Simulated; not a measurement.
The system is CuO.

```
Cu O
1.0
     0.00000    2.32725    2.32725
     2.32725    0.00000    2.32725
     2.32725    2.32725    0.00000
Cu O
1 1
Direct
  0.00000 0.00000 0.00000
  0.25000 0.25000 0.25000
```

Measurements of this composition are mostly on another form, of space group No. 15.

| Item | Value |
| --- | --- |
| Program | unnamed code |
| Task | relaxation of cell and atoms |
| Functional | r2SCAN |
| Potentials or basis | built-in PAW |
| Cutoff | 500 eV (not typed: the program's choice for these potentials) |
| k mesh | 10 × 10 × 10 |
| Occupations | fermi-dirac, width 0.05 eV |
| Spin | no spin polarisation |

At the start: volume 12.60 Å³/atom.

**Question.** How do energy, volume and symmetry change on relaxing?

**Answer.** It ends after 6 steps and the volume is 11.12 Å³/atom (-11.8 %); space group F-43m (No. 216, to 0.05 Å).

The path:
```csv
step,energy change (eV),largest force (eV/Å),volume (Å³)
1,0.0000,0.0000,25.21
2,-0.1155,0.0000,23.68
3,-0.1545,0.0000,21.87
4,-0.1573,0.0000,22.28
5,-0.1573,0.0000,22.24
6,-0.1552,0.0000,22.24
```

Final structure:
```xyz
2
Lattice="0.0000 2.2321 2.2321 2.2321 0.0000 2.2321 2.2321 2.2321 0.0000" Properties=species:S:1:pos:R:3 pbc="T T T"
Cu    0.0000    0.0000    0.0000
O     1.1161    1.1161    1.1161
```

Caveat: the plane-wave basis is chosen anew once the cell has moved, so the energies of steps on either side of that aren't comparable; an odd number of electrons without spin polarisation forces a metal; a magnetic or distorted state may lie lower; the run has no spin polarisation; the PAW data sets come from PBE, with cores solved anew for the run's functional, which leaves a small shift of forces and pressure.

Run time: the r2SCAN cell relaxation behind this (2 atoms in its input) took 14 s (wall time) on 2 threads of Arm Neoverse V1, with a peak memory of 0.38 GiB. The command was `dft run input.yaml --threads 2 --pin off --max-ram 5632MiB --backend cpu --events-out ev --progress --plain --runs-dir out`. The host was shared with other jobs. The program was a development build.
